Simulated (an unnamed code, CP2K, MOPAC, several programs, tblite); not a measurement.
## Mg2ZnTe3 (ordering on rocksalt) from semi-empirical methods to plane-wave DFT

Mg2ZnTe3, ordered on the rocksalt lattice (I4/mmm) with 6 atoms a cell, relaxed with r2SCAN in the unnamed code, was computed with several methods. The symmetry is I4/mmm (No. 139, tetragonal); conventional cell a = 4.156 Å, c = 17.687 Å, 25.46 Å³ an atom. Mg has 6 Te at 2.94–3.01 Å; Te has 1 Zn at 2.90 Å and 5 Mg at 2.94–3.01 Å; Te has 2 Mg at 2.94 Å and 4 Zn at 2.94 Å; Zn has 6 Te at 2.90–2.94 Å. These are computed values for a spin-unpolarised cell that may be hypothetical; none is a measurement.

```xyz
6
Lattice="-2.0781 2.0781 8.8435 2.0781 -2.0781 8.8435 2.0781 2.0781 -8.8435" Properties=species:S:1:pos:R:3 pbc="T T T"
Mg    0.0000    0.0000   14.7491
Te    0.0000    0.0000   11.7395
Mg    0.0000    0.0000    2.9379
Te    0.0000    0.0000    0.0000
Zn    0.0000    0.0000    8.8435
Te    0.0000    0.0000    5.9475
```

Gaps and times are for a single point on this cell; volume and bulk modulus come from each method's own relaxation or energy curve at fixed shape, which is too stiff where a cell has free coordinates or axes. Times are rough, from shared hosts (Arm Neoverse V1), and each method has its own mesh and cell size. A double dagger marks a value from a curve with shape and coordinates held. PM6 (MOPAC), PM7 (MOPAC), GFN1-xTB (tblite) treat a cluster of cells at its zone centre, which samples few k points: where these miss a band edge, the gap comes out too large for that reason alone. Gaps from k meshes are read at a limited set of points (mesh, symmetry points, PBE's band edges), so each method's own least gap may be somewhat smaller. xTB and the PM methods were fitted mostly to molecules, and can miss a solid's gap by electronvolts. Minimal bases can be far off for gaps. d marks a direct gap, i an indirect one (no mark: not told apart), a dash a value that wasn't computed or didn't pass its checks.

| method | kind | gap (eV) | own volume (Å³/atom) | bulk modulus (GPa) | atoms computed | processor time |
| --- | --- | --- | --- | --- | --- | --- |
| PM7 (MOPAC) | semi-empirical | 9.10 | – | – | 48 | – |
| PM6 (MOPAC) | semi-empirical | 3.79 | – | – | 48 | – |
| GFN1-xTB (tblite) | tight binding | 0.05 | 24.13‡ | 63‡ | 48 | – |
| light PBE (260 eV, its own mesh) | light plane-wave | overlap 0.42 | – | – | 6 | 4.5 s |
| PBE | semilocal | overlap 0.45 | 25.91 | 48‡ | 6 | 33 s |
| r2SCAN | semilocal | overlap 0.09 | 25.46 | 53‡ | 6 | 60 s |
| PBE/SZV (CP2K) | small basis | overlap 1.52 | – | – | 6 | – |
| PBE/DZVP (CP2K) | small basis | overlap 0.57 | – | – | 6 | – |

Volumes against r2SCAN's: PBE +1.8 %.

Runs without a result: GFN2-xTB (tblite) (single point).

With PBE and r2SCAN the bands overlap or touch, or nearly. Semilocal functionals can close a real gap, so this doesn't show a metal; small gaps of other methods may in turn close between the points read or with spin-orbit coupling, and the solid may be a semimetal.

Spin-orbit coupling is left out, which matters wherever the heavy atoms make up the band edges.
